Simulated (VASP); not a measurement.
# A slab model of a few sheets of CdBr2

How does a few sheets of CdBr2 behave as a surface?

Method: LDA; plane waves and PAW (Br, Cd), in VASP 6.6.1.

**1. Set-up**

The cell holds 9 atoms: 6 Br and 3 Cd. Its edges and angles: a = 3.950 Å, b = 3.950 Å, c = 30.558 Å, α = 90.0°, β = 90.0°, γ = 120.0°. It derives from CdBr2. A few sheets cut from a layered arrangement of the crystal. Vacuum lies along c.

As a file:

```
Br Cd
1.0
     3.95000    0.00000    0.00000
    -1.97500    3.42080    0.00000
     0.00000    0.00000   30.55833
Br Cd
6 3
Direct
  0.66667 0.33333 0.75457
  0.33333 0.66667 0.65274
  0.00000 0.00000 0.55091
  0.66667 0.33333 0.44909
  0.33333 0.66667 0.34726
  0.00000 0.00000 0.24543
  0.00000 0.00000 0.70365
  0.33333 0.66667 0.50000
  0.66667 0.33333 0.29635
```

**2. Relaxing the slab**

All atoms relax at the fixed cell.

Contents of INCAR:

```
SYSTEM = CdBr2
PREC = Normal
ENCUT = 300
EDIFF = 1E-05
NELM = 120
ISMEAR = 0
SIGMA = 0.05
LREAL = .FALSE.
ALGO = Fast
GGA = CA
NBANDS = 48
LORBIT = 11
LWAVE = .FALSE.
LCHARG = .FALSE.
KPAR = 4
IBRION = 2
NSW = 40
ISIF = 2
EDIFFG = -0.03
POTIM = 0.4
MAXMIX = 40
IDIPOL = 3
LDIPOL = .TRUE.
DIPOL = 0.5 0.5 0.5
```

Contents of POSCAR:

```
CdBr2
1.0
    3.9500000000      0.0000000000      0.0000000000
   -1.9750000000      3.4208003450      0.0000000000
    0.0000000000      0.0000000000     30.5583333332
Br Cd
6 3
Direct
    0.6666666670      0.3333333330      0.7545677670
    0.3333333330      0.6666666670      0.6527406600
    0.0000000000      0.0000000000      0.5509135530
    0.6666666670      0.3333333330      0.4490864470
    0.3333333330      0.6666666670      0.3472593400
    0.0000000000      0.0000000000      0.2454322330
    0.0000000000      0.0000000000      0.7036542130
    0.3333333330      0.6666666670      0.5000000000
    0.6666666670      0.3333333330      0.2963457870
```

Contents of KPOINTS:

```
Automatic mesh
0
Gamma
9 9 1
0 0 0
```

Potentials, in the order of the species: Br and Cd (LDA family, release 64).

On the command line:

```
mpirun -np 4 vasp_std
```

The log of the run:

```text
[banner, memory and clock lines left out]
running    4 mpi-ranks, on    1 nodes
 distrk:  each k-point on    1 cores,    4 groups
 distr:  one band on    1 cores,    1 groups

 POSCAR found type information on POSCAR BrCd
 POSCAR found :  2 types and       9 ions
 LDA part: xc-table for (Slater(with rela. corr.)+CA(PZ))
 , standard interpolation
 POSCAR, INCAR and KPOINTS ok, starting setup
 FFT: planning ... GRIDC
 FFT: planning ... GRID_SOFT
 FFT: planning ... GRID
 WAVECAR not read
 entering main loop
       N       E                     dE             d eps       ncg     rms          rms(c)
DAV:   1     0.486415203402E+03    0.48642E+03   -0.25535E+04  1216   0.881E+02
DAV:   2     0.205644365756E+02   -0.46585E+03   -0.45293E+03  1456   0.256E+02
DAV:   3    -0.249645109083E+02   -0.45529E+02   -0.45184E+02  1336   0.779E+01
DAV:   4    -0.259899093330E+02   -0.10254E+01   -0.10242E+01  1392   0.125E+01
DAV:   5    -0.260086581718E+02   -0.18749E-01   -0.18747E-01  1368   0.160E+00    0.136E+01
RMM:   6    -0.248220786900E+02    0.11866E+01   -0.22068E+00  1152   0.529E+00    0.110E+01
RMM:   7    -0.247685866103E+02    0.53492E-01   -0.17961E+00  1152   0.373E+00    0.124E+00
RMM:   8    -0.246787630096E+02    0.89824E-01   -0.21645E-01  1152   0.149E+00    0.616E-01
RMM:   9    -0.246786701280E+02    0.92882E-04   -0.89793E-02  1152   0.812E-01    0.329E-01
RMM:  10    -0.246772750834E+02    0.13950E-02   -0.62542E-03  1152   0.366E-01    0.137E-01
RMM:  11    -0.246775370360E+02   -0.26195E-03   -0.22038E-03  1152   0.151E-01    0.731E-02
RMM:  12    -0.246775590728E+02   -0.22037E-04   -0.25933E-04  1066   0.587E-02    0.121E-02
RMM:  13    -0.246776700388E+02   -0.11097E-03   -0.13503E-04   919   0.301E-02    0.122E-02
RMM:  14    -0.246777413545E+02   -0.71316E-04   -0.32779E-05   813   0.165E-02    0.515E-03
RMM:  15    -0.246777750165E+02   -0.33662E-04   -0.10002E-05   543   0.793E-03    0.306E-03
RMM:  16    -0.246778054967E+02   -0.30480E-04   -0.13609E-05   590   0.753E-03    0.175E-03
RMM:  17    -0.246778060676E+02   -0.57086E-06   -0.11556E-06   365   0.370E-03
   1 F= -.24677806E+02 E0= -.24677806E+02  d E =-.246778E+02
 curvature:   0.00 expect dE= 0.000E+00 dE for cont linesearch  0.000E+00
 trial: gam= 0.00000 g(F)=  0.317E-02 g(S)=  0.000E+00 ort = 0.000E+00 (trialstep = 0.100E+01)
 search vector abs. value=  0.317E-02
 bond charge predicted
       N       E                     dE             d eps       ncg     rms          rms(c)
DAV:   1    -0.246799430645E+02   -0.21376E-02   -0.17009E-01  1296   0.128E+00    0.259E-01
RMM:   2    -0.246824276050E+02   -0.24845E-02   -0.10817E-02  1152   0.328E-01    0.262E-01
RMM:   3    -0.246806688116E+02    0.17588E-02   -0.31323E-03  1152   0.169E-01    0.895E-02
RMM:   4    -0.246805965905E+02    0.72221E-04   -0.90071E-04  1054   0.842E-02    0.457E-02
RMM:   5    -0.246806272728E+02   -0.30682E-04   -0.14537E-04   967   0.428E-02    0.302E-02
RMM:   6    -0.246806308019E+02   -0.35291E-05   -0.55955E-05   898   0.259E-02
   2 F= -.24680631E+02 E0= -.24680631E+02  d E =-.282473E-02
 ZBRENT: can't locate minimum, use default step
 trial-energy change:   -0.002825  1 .order   -0.002825   -0.003172   -0.002479
 step:   4.0000(harm=  4.5743)  dis= 0.02138  next Energy=   -24.685061 (dE=-0.726E-02)
 bond charge predicted
       N       E                     dE             d eps       ncg     rms          rms(c)
DAV:   1    -0.246785097219E+02    0.21176E-02   -0.15381E+00  1184   0.385E+00    0.802E-01
RMM:   2    -0.246839284959E+02   -0.54188E-02   -0.56682E-02  1152   0.812E-01    0.178E-01
RMM:   3    -0.246845319151E+02   -0.60342E-03   -0.62701E-03  1134   0.297E-01    0.242E-02
RMM:   4    -0.246846916349E+02   -0.15972E-03   -0.16097E-03  1105   0.135E-01    0.624E-02
RMM:   5    -0.246847169319E+02   -0.25297E-04   -0.27393E-04   982   0.606E-02    0.511E-02
RMM:   6    -0.246846998295E+02    0.17102E-04   -0.75692E-05   946   0.305E-02    0.292E-02
RMM:   7    -0.246847101058E+02   -0.10276E-04   -0.30049E-05   829   0.178E-02    0.632E-03
RMM:   8    -0.246847168207E+02   -0.67149E-05   -0.67312E-06   530   0.871E-03
   3 F= -.24684717E+02 E0= -.24684717E+02  d E =-.691075E-02
 curvature:  -2.23 expect dE=-0.177E-03 dE for cont linesearch -0.712E-04
 trial: gam=-0.07530 g(F)=  0.795E-04 g(S)=  0.000E+00 ort = 0.318E-03 (trialstep = 0.160E+01)
 search vector abs. value=  0.495E-04
 reached required accuracy - stopping structural energy minimisation
```

Run time: 29 s. Hardware: 4 MPI ranks of Intel Xeon Platinum 8488C (Sapphire Rapids), shared host; peak memory 0.89 GiB.

Lines that name or quote the potential files are left out of all logs, and their timing lines are given in words.

From OUTCAR (step 2):

```text
ion  position               nearest neighbor table
   1  0.667  0.333  0.755-   7 2.76   7 2.76   7 2.76
   2  0.333  0.667  0.653-   7 2.76   7 2.76   7 2.76
   3  0.000  0.000  0.551-   8 2.76   8 2.76   8 2.76
   4  0.667  0.333  0.449-   8 2.76   8 2.76   8 2.76
   5  0.333  0.667  0.347-   9 2.76   9 2.76   9 2.76
   6  0.000  0.000  0.245-   9 2.76   9 2.76   9 2.76
   7  0.000  0.000  0.704-   2 2.76   2 2.76   2 2.76   1 2.76   1 2.76   1 2.76
   8  0.333  0.667  0.500-   3 2.76   4 2.76   4 2.76   3 2.76   3 2.76   4 2.76
   9  0.667  0.333  0.296-   5 2.76   5 2.76   5 2.76   6 2.76   6 2.76   6 2.76

  LATTYP: Found a hexagonal cell.
 ALAT       =     3.9500000000
 C/A-ratio  =     7.7362869198

 Subroutine GETGRP returns: Found 12 space group operations
 (whereof  6 operations were pure point group operations)

The static configuration has the point symmetry C_3v.
 The point group associated with its full space group is D_3d.

 Found     12 irreducible k-points:

   k-points           NKPTS =     12   k-points in BZ     NKDIM =     12   number of bands    NBANDS=     48

   dimension x,y,z NGX =    18 NGY =   18 NGZ =  140
   dimension x,y,z NGXF=    36 NGYF=   36 NGZF=  280

   ENCUT  =  300.0 eV  22.05 Ry    4.70 a.u.   5.58  5.58 43.16*2*pi/ulx,y,z

   NELECT =      78.0000    total number of electrons

 k-points in reciprocal lattice and weights: Automatic mesh
   0.00000000  0.00000000  0.00000000       0.012
   0.11111111  0.00000000  0.00000000       0.074
   0.22222222  0.00000000  0.00000000       0.074
   0.33333333  0.00000000  0.00000000       0.074
   0.44444444  0.00000000  0.00000000       0.074
   0.11111111  0.11111111  0.00000000       0.074
   0.22222222  0.11111111  0.00000000       0.148
   0.33333333  0.11111111  0.00000000       0.148
   0.44444444  0.11111111  0.00000000       0.074
   0.22222222  0.22222222  0.00000000       0.074
   0.33333333  0.22222222  0.00000000       0.148
   0.33333333  0.33333333  0.00000000       0.025

 dipolmoment           0.000000      0.000000     -0.000000 electrons x Angstroem

 average (electrostatic) potential at core
       1 -72.9657       2 -72.9588       3 -72.9603       4 -72.9603       5 -72.9588
       6 -72.9657       7 -43.4641       8 -43.4572       9 -43.4641

 E-fermi :  -2.6104

 k-point     1 :       0.0000    0.0000    0.0000
  band No.  band energies     occupation
    ...
     35      -2.9578      2.00000
     36      -2.9093      2.00000
     37      -2.9093      2.00000
     38      -2.8644      2.00000
     39      -2.8644      2.00000
     40      -0.0176      0.00000
     41       0.4268      0.00000
     42       0.9446      0.00000
     43       2.2209      0.00000
     44       2.2414      0.00000
    ...

 k-point     2 :       0.1111    0.0000    0.0000
  band No.  band energies     occupation
    ...
     35      -3.1705      2.00000
     36      -3.0685      2.00000
     37      -2.9817      2.00000
     38      -2.9219      2.00000
     39      -2.8666      2.00000
     40       0.4786      0.00000
     41       0.8027      0.00000
     42       1.1874      0.00000
     43       2.7030      0.00000
     44       2.7192      0.00000
    ...

 k-point     3 :       0.2222    0.0000    0.0000
  band No.  band energies     occupation
    ...
     35      -3.3424      2.00000
     36      -3.0420      2.00000
     37      -3.0145      2.00000
     38      -2.9610      2.00000
     39      -2.8857      2.00000
     40       1.2120      0.00000
     41       1.3012      0.00000
     42       1.3746      0.00000
     43       2.9445      0.00000
     44       3.1660      0.00000
    ...

  Total       -1.1281701     -1.1281701     -0.6602810     -0.0000000      0.0000000     -0.0000000
  in kB       -4.3775457     -4.3775457     -2.5620342     -0.0000000      0.0000000     -0.0000000
  external PRESSURE =      -3.7723752 kB  Pullay stress =       0.0000000 kB

  energy-cutoff  :      300.00
  volume of cell :      412.91
      direct lattice vectors                 reciprocal lattice vectors
     3.950000000  0.000000000  0.000000000     0.253164557  0.146164625  0.000000000
    -1.975000000  3.420800345  0.000000000     0.000000000  0.292329250  0.000000000
     0.000000000  0.000000000 30.558333333     0.000000000  0.000000000  0.032724298

 POSITION                                       TOTAL-FORCE (eV/Angst)
 -----------------------------------------------------------------------------------
      1.97500      1.14027     23.03695        -0.000000     -0.000000     -0.019423
     -0.00000      2.28053     19.96280         0.000000     -0.000000      0.006808
      0.00000      0.00000     16.81883         0.000000     -0.000000     -0.008122
      1.97500      1.14027     13.73950        -0.000000     -0.000000      0.008122
     -0.00000      2.28053     10.59553        -0.000000      0.000000     -0.006808
      0.00000      0.00000      7.52138         0.000000      0.000000      0.019423
     -0.00000      0.00000     21.50335        -0.000000      0.000000     -0.023234
     -0.00000      2.28053     15.27917         0.000000     -0.000000     -0.000000
      1.97500      1.14027      9.05498         0.000000     -0.000000      0.023234
 -----------------------------------------------------------------------------------
    total drift:                               -0.000000      0.000000      0.000001

  FREE ENERGIE OF THE ION-ELECTRON SYSTEM (eV)
  ---------------------------------------------------
  free  energy   TOTEN  =       -24.6847168207 eV

  energy  without entropy=      -24.6847168207  energy(sigma->0) =      -24.68471682

 reached required accuracy - stopping structural energy minimisation

 vacuum level on the upper side and lower side of the slab         4.415         4.415

 total charge
# of ion       s       p       d       tot
------------------------------------------
    1        1.617   3.213   0.015   4.846
    2        1.618   3.208   0.016   4.842
    3        1.618   3.208   0.016   4.842
    4        1.618   3.208   0.016   4.842
    5        1.618   3.208   0.016   4.842
    6        1.617   3.213   0.015   4.846
    7        0.377   0.266   9.565  10.208
    8        0.378   0.265   9.564  10.207
    9        0.377   0.266   9.565  10.208
--------------------------------------------------
tot         10.839  20.056  28.788  59.683

[... 3 further parts left out ...]
```

CONTCAR:

```
CdBr2
   1.00000000000000
     3.9500000000000002    0.0000000000000000    0.0000000000000000
    -1.9750000000000001    3.4208003450000000    0.0000000000000000
     0.0000000000000000    0.0000000000000000   30.5583333332000002
  Br              Cd
     6     3
Direct
     0.6666666670000012    0.3333333329999988    0.7538681227759746
     0.3333333329999988    0.6666666670000012    0.6532685700507440
     0.0000000000000000    0.0000000000000000    0.5503845603753451
     0.6666666670000012    0.3333333329999988    0.4496154396246548
     0.3333333329999988    0.6666666670000012    0.3467314299492560
     0.0000000000000000    0.0000000000000000    0.2461318772240254
     0.0000000000000000    0.0000000000000000    0.7036820795789419
     0.3333333329999988    0.6666666670000012    0.5000000000000000
     0.6666666670000012    0.3333333329999988    0.2963179204210580
```

The gap is read on the k-mesh alone, so it is an upper bound where the band edges lie off the mesh. The run keeps the 12 symmetry operations of its start, so it cannot find a distortion of lower symmetry.

The steps of the relaxation:

| step | energy less that of the first step (eV) | largest force (eV/Å) |
| --- | --- | --- |
| 1 | 0.0000 | 0.1385 |
| 2 | -0.0028 | 0.1124 |
| 3 | -0.0069 | 0.0232 |

The atoms that moved most (Å):

| atom | dx | dy | dz | length |
| --- | --- | --- | --- | --- |
| Br1 | 0.000 | 0.000 | -0.021 | 0.021 |
| Br6 | 0.000 | 0.000 | 0.021 | 0.021 |
| Br4 | 0.000 | 0.000 | 0.016 | 0.016 |
| Br3 | 0.000 | 0.000 | -0.016 | 0.016 |
| Br2 | 0.000 | 0.000 | 0.016 | 0.016 |
| Br5 | 0.000 | 0.000 | -0.016 | 0.016 |

Final coordinates:

```cif
data_structure
_symmetry_space_group_name_H-M 'P 1'
_symmetry_Int_Tables_number 1
_cell_length_a 3.9500
_cell_length_b 3.9500
_cell_length_c 30.5583
_cell_angle_alpha 90.000
_cell_angle_beta 90.000
_cell_angle_gamma 120.000
_cell_volume 412.91
loop_
_atom_site_label
_atom_site_type_symbol
_atom_site_fract_x
_atom_site_fract_y
_atom_site_fract_z
_atom_site_occupancy
Br1 Br 0.66667 0.33333 0.75387 1
Br2 Br 0.33333 0.66667 0.65327 1
Br3 Br 0.00000 0.00000 0.55038 1
Br4 Br 0.66667 0.33333 0.44962 1
Br5 Br 0.33333 0.66667 0.34673 1
Br6 Br 0.00000 0.00000 0.24613 1
Cd7 Cd 0.00000 0.00000 0.70368 1
Cd8 Cd 0.33333 0.66667 0.50000 1
Cd9 Cd 0.66667 0.33333 0.29632 1
```

Numbers from this step:

| Property | Result |
| --- | --- |
| electronic cycles | 31 |
| electrons | 78 |
| free energy (TOTEN) | -24.68 eV |
| Fermi energy | -2.610 eV |
| labelled metallic, from the levels on this mesh | no |
| dipole moment | 0, 0, 0 e·Å |
| gap on the k-mesh | 2.847 eV |
| least direct gap on the k-mesh | 2.847 eV |

The run ended after 3 ionic steps, 0.007 eV below its first step, once the forces on the free atoms met EDIFFG = -0.03.

Only the dipole across the slab is computed (IDIPOL = 3); zeros along the plane are no results.

(Part 1 of 3 ends here.)

[Lines on the potential files, build, host, timing and source positions are cut from VASP's logs without a mark.]

[Logs are printed without paths, hosts, clocks, repeated set-up lines and the standing remarks that a program may print on its own settings, such as how far it seeks lower states.]

[Hosts, paths, dates, database ids (printed as entryN), source tags and the programs' standing remarks are cut or masked in the printed files.]

[In band tables of VASP the shares of atoms and orbitals are scaled to a sum of 1 inside the atoms' spheres.]

[Runs that stopped without an error message from VASP are left out.]
